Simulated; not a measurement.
GdCd₃ in the AuCu3-type structure

Computed with an electronic-structure code (plane waves, PAW, 420 eV cutoff): PBE, scalar-relativistic, collinear spin, Γ-centred 8×8×4 mesh, 0.05 eV Gaussian smearing; PAW files: the program's generated set soft_2.

```yaml
crystal:
  lattice:
    - [4.63769, 0.00000, 4.63769]
    - [0.00000, 4.63769, 4.63769]
    - [0.00000, 0.00000, 9.27539]
  atoms:
    - { symbol: Gd, position: [0.00000, 0.00000, 0.00000] }
    - { symbol: Cd, position: [0.00000, 0.50000, 0.00000] }
    - { symbol: Cd, position: [0.50000, 0.50000, 0.50000] }
    - { symbol: Cd, position: [0.50000, 0.00000, 0.00000] }
    - { symbol: Gd, position: [0.00000, 0.00000, 0.50000] }
    - { symbol: Cd, position: [0.00000, 0.50000, 0.50000] }
    - { symbol: Cd, position: [0.50000, 0.50000, 0.00000] }
    - { symbol: Cd, position: [0.50000, 0.00000, 0.50000] }
```

The cell came from substitution into a structure type; no database entry of this phase was matched, which doesn't show that none exists.

Magnetic state: antiferromagnetic, site spin moments Gd 7.28, -7.28 μB.

The geometry was relaxed with PBE and stays fixed; the gap of the first row includes a band path, the others are on their meshes. A negative pressure means that the level wants a smaller cell.

| level | k-mesh | gap (eV) | P (GPa) | largest spin moment (μB) | f electrons (Löwdin) | rough cost (core-min) |
| --- | --- | --- | --- | --- | --- | --- |
| PBE | 8×8×4 | metal | 0.0 | 7.28 | 7.11 | – |

Question: What do the gap, the largest spin moment and the pressure become under r²SCAN (8×8×4, 500 eV)?

Answer: Gap zero (metallic), pressure -1.7 GPa, largest spin moment 7.52 μB; cost of the order of 120 core-seconds.

Question: And under LDA (8×8×4): gap, the largest spin moment, pressure?

Answer: Gap zero (metallic), pressure -5.7 GPa, largest spin moment 7.17 μB.

Question: Give the gap, the largest spin moment and the pressure for PBEsol (8×8×4).

Answer: Gap zero (metallic), pressure -3.4 GPa, largest spin moment 7.25 μB.

**Reading the ladder.**

To first order a pressure P at this geometry moves the equilibrium volume by ΔV/V ≈ P/B0, with B0 = 49 GPa from PBE's equation of state: r²SCAN −1.65/49.3 = −3.3 %, about 24.1 Å³/atom; PBEsol −3.43/49.3 = −7.0 %, about 23.2 Å³/atom; LDA −5.74/49.3 = −11.7 %, about 22.0 Å³/atom (from 24.94). These are estimates, not relaxations, and those over 6 % overshoot where the cell shrinks, since it stiffens.

The pressures rise from LDA over PBEsol to PBE. The gradient terms favour an uneven density and so weaken the binding; PBEsol's are smaller than PBE's, and LDA has none.

No row holds spin–orbit coupling, which matters for elements this heavy.

Without a U the 4f levels of Gd lie too near the Fermi level, so their share of the states there, and what hangs on it, is overstated. The run wasn't fully tested for a lower electronic state.

Levels after the first row that show no cost went on from its state.

Pressures are a third of the stress tensor's trace; costs are rough, on shared cores (Arm Neoverse V2).
